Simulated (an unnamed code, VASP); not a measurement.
## Two plane-wave programs on ZrSe2

```
Se Zr
1.0
     3.75453    0.00000    0.00000
    -1.87727    3.25152    0.00000
     0.00000    0.00000   26.56000
Se Zr
2 1
Direct
  0.33333 0.66667 0.28429
  0.66667 0.33333 0.40416
  0.00000 0.00000 0.34430
```

Alike in both runs: task single point; functional PBE; dispersion D3(BJ); k mesh 12 × 12 × 1; occupations gaussian, width 0.04 eV; no spin polarisation.

```csv
,VASP,unnamed code
version,VASP 6.6.1,unnamed code
potentials or method,"VASP PAW PBE potentials, release 64 (Se, Zr_sv)","scalar-relativistic, plane waves, PAW"
plane-wave cutoff (eV),520,420
valence electrons in the cell,24,44
```

The unnamed code gave:

| Property | Result |
| --- | --- |
| gap on the k mesh at the Fermi level (eV) | 0.38 |
| least direct gap on the mesh (eV) | 1.10 |
| rms of the force components (eV/Å) | 0.015 |

Question: Which values does VASP return?

Answer: gap on the k mesh at the Fermi level (eV): 0.38; least direct gap on the mesh (eV): 1.10; rms of the force components (eV/Å): 0.021.

The two sets of potentials don't hold the same shells in valence.

Expect the measured gap to be larger: semilocal functionals such as PBE lack the derivative discontinuity.

Time and hardware:

- unnamed code: 9.1 s of wall time on 2 threads of an Intel Xeon Platinum 8259CL (Skylake/Cascade Lake), started by `dft run input.yaml --threads 2 --pin off --max-ram 5120MiB --backend cpu --events-out ev --progress --plain --runs-dir out`.

Each run was timed once on a host shared with other jobs, which can slow it. A run may also have computed things that aren't shown. The unnamed code was a development build. These times show the scale of the cost.
